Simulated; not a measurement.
This guess for MgCd₂S₃ is about to be relaxed.

```
Mg Cd S
1.0
    -2.04000    6.12000    2.88500
     2.04000   -6.12000    2.88500
     2.04000    6.12000   -2.88500
Mg Cd S
1 2 3
Cartesian
  0.0000 0.0000 0.0000
  0.0000 8.1604 0.0000
  0.0000 4.0796 0.0000
  0.0000 6.1200 1.4425
  2.0400 4.0796 -1.4425
  0.0000 2.0404 1.4425
```

Method: DFT PBE, scalar-relativistic, plane waves, PAW. Cutoff 420 eV, Gaussian smearing, Γ-centred meshes. Cell and atoms relax first on a coarse mesh, the cell is then made exact in the group found at 0.06 to 0.08 Å, and last on a converged mesh; the steps can't lower the symmetry of their start. No spin polarisation.

A guess keeps its type if space group and coordination stay and the shape of the cell changes little (axis ratios within about 15 %, angles within 6°); the volume may change.

Question: Does this structure survive the relaxation?

Answer: It keeps its type. The symmetry stays Imm2 (No. 44). The volume per atom grows by 4.1 %, from 24.0 to 25.0 Å³. The shortest distance goes from 2.50 Å (Cd–S and Mg–S) to 2.47 Å (Mg–S). Counting neighbours within 15 % of an atom's shortest distance, the start has Cd 4, Mg 4, S 4 and the end Cd 4, Mg 4, S 4.

Formation energies are uncorrected and refer to the elements' standard structures at the same level.

Question: At what energy does it end?

Answer: −0.915 eV/atom. Whether it is stable depends on the other phases of the system, which aren't compared here.

The last run used an 8×8×8 mesh for its 6-atom cell and Gaussian smearing of 0.02 eV. The reference form of S is held partly by dispersion forces, which this level lacks. A later test with randomly moved atoms came back to the same energy, though modes that don't fit the test's cell weren't probed.

Of two of the runs behind this (PBE cell relaxation; inputs of 6 atoms), the shorter took 43 s of wall time and the longer 5.1 min, on one thread of AMD EPYC (Zen 3). Launch command: `dft run input.yaml --threads 1 --pin off --max-ram 2560MiB --backend cpu --events-out ev --progress --plain --runs-dir out`. The hosts were shared, and the program was a development build.
